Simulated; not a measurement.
All numbers below come from an electronic-structure code, DFT PBE, scalar-relativistic, plane waves, PAW. All cells share a 420 eV cutoff and Γ-centred k meshes spaced at most about 0.3 Å⁻¹ (about 0.25 or finer for metals, 2π included). No spin polarisation in the final relaxations.

All energies are static (0 K, no zero-point motion). All come from trial cells, and lower structures may exist.

Question: Order these relaxed structures of Y2Ge3 by energy, lowest first, with the energy over the lowest of them.
A. Space group P4/mbm (No. 127), tetragonal, a = 7.265 Å, c = 4.202 Å. Y has 6 Ge at 2.92–3.07 Å, 4 Ge at 3.40 Å and 5 Y at 3.67–3.78 Å; Ge on a site of symmetry 4/m is surrounded by 4 Ge at 2.88 Å and 8 Y at 3.40 Å; Ge on a site of symmetry m2m has 1 Ge at 2.54 Å, 2 Ge at 2.88 Å and 6 Y at 2.92–3.07 Å.
B. Space group Pmma (No. 51), orthorhombic, a = 7.873 Å, b = 4.123 Å, c = 6.901 Å. Y on a site of symmetry 2/m has 8 Ge at 3.00–3.02 Å; Y on a site of symmetry mm2 is surrounded by 10 Ge at 3.02–3.26 Å; Ge on a site of symmetry m has 2 Ge at 2.61–2.62 Å, 4 Y at 3.02 Å, 2 Y at 3.26 Å and 1 Ge at 3.28 Å; Ge on a site of symmetry mm2 is surrounded by 2 Ge at 2.62 Å and 6 Y at 3.00–3.10 Å.

Answer: B (0 meV/atom), A (31 meV/atom). Forms: B Pmma; A P4/mbm. Counting Ge atoms around Y (those within 1.25 times the shortest such distance or 1.15 times the sum of covalent radii, 1.27 where that leaves under three; a plus sign parts nearer from farther groups; a slash parts the counts of unlike sites): B has Y 8/10; A has Y 6+4. B holds Ge–Ge chains (shortest 2.61 Å); A holds Ge–Ge pairs (shortest 2.54 Å).

Cells relaxed within their symmetry can be saddle points. The Pmma cell of Y2Ge3 came from shaking the P4/mbm one. Some types were kept out of the candidates beforehand, so the set may lack a known form.

Cost: of two of the runs behind this (PBE cell relaxation; inputs of 10 atoms), the shorter needed 2.3 min of wall time and the longer 2.8 min, on one thread of Intel Xeon 6975P-C (Granite Rapids). Launch command: `dft run input.yaml --threads 1 --pin off --max-ram 2560MiB --backend cpu --events-out ev --progress --plain --runs-dir out`. The hosts were shared with other jobs. The program was a development build.
